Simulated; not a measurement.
# LaS in the rocksalt structure

The computed numbers are results of PBE with spin–orbit coupling (two-component spinors) in a plane-wave PAW code at 420 eV, Γ-centred 10×10×10 mesh, 0.05 eV Gaussian smearing; PAW files: the program's generated set soft_2.

```yaml
crystal:
  lattice:
    - [0.00000, 2.93980, 2.93980]
    - [2.93980, 0.00000, 2.93980]
    - [2.93980, 2.93980, 0.00000]
  atoms:
    - { symbol: La, position: [0.50000, 0.50000, 0.50000] }
    - { symbol: S, position: [0.00000, 0.00000, 0.00000] }
```

The start was a prototype's sites filled with these elements; the Crystallography Open Database holds the compound in this structure.

The cell has space group Fm-3m (read at 0.01 Å). In it the stress is 0.10, 0.10, 0.10, 0.00, 0.00, 0.00 GPa and the largest force component 0.000 eV/Å. Each change below starts from this cell, without further relaxation. Stress is in GPa, positive in compression, in the order xx, yy, zz, yz, xz, xy; energies are counted from the cell above and are free energies with the smearing's entropy, which match forces and stress in a metal.

Question: What happens when atom 2 (S) is moved by 0.20 Å along y?

Answer: The energy changes by 125.9 meV per cell, and the force on it along the shift is -1.279 eV/Å (−F/u = 6.39 eV/Å²). Stress: 0.24, 3.38, 0.24, 0.00, 0.00, 0.00.
| atom | Fx (eV/Å) | Fy | Fz |
| --- | --- | --- | --- |
| La1 | 0.000 | 1.279 | 0.000 |
| S2 | 0.000 | -1.279 | 0.000 |
In a harmonic crystal the energy would rise by −½F·u = ½ × 6.39 × 0.20² eV = 127.9 meV, which matches.

Question: A single strain component, atoms carried along, gave the stress 0.54, 0.54, 4.62, 0.00, 0.00, 0.00. Which component, and about how large?

Answer: An engineering strain of -2 % in zz; the energy changes by 14.4 meV per cell.

The restoring force shows that the rocksalt arrangement resists a rigid displacement of the sulfur sublattice against lanthanum, which is the zone-centre optical motion in this two-atom cell. The energy lies slightly below the harmonic estimate made from the final force, so the restoring force grows faster than linearly. This suggests that short-range repulsion stiffens the La–S contact being shortened. The same asymmetry between compressed and stretched contacts explains why the shift produces a compressive stress mainly along y, with a tendency to expand in that direction.

The uniaxial strain tells a similar story: the stress rises far more along the compressed axis than across it, as expected where the nearest La–S contacts lie along the cube axes. In the usual ionic picture, La³⁺ and S²⁻ leave one electron per formula unit in a mainly La 5d conduction band. These carriers screen the long-range field that would split the polar optical modes in an insulator. Resistance to shear and to modulations with longer periods remains untested.

Time and hardware: 3 timed runs behind this (inputs of 2 atoms) needed 2.7 to 6.3 s of wall time each, on 4 threads of AMD EPYC 9B45 (Zen 5). Launch command: `dft run input.yaml --threads 4 --pin off --max-ram 8192MiB --backend cpu --events-out ev --progress --plain --runs-dir out`. The hosts were shared, and the program was a development build.
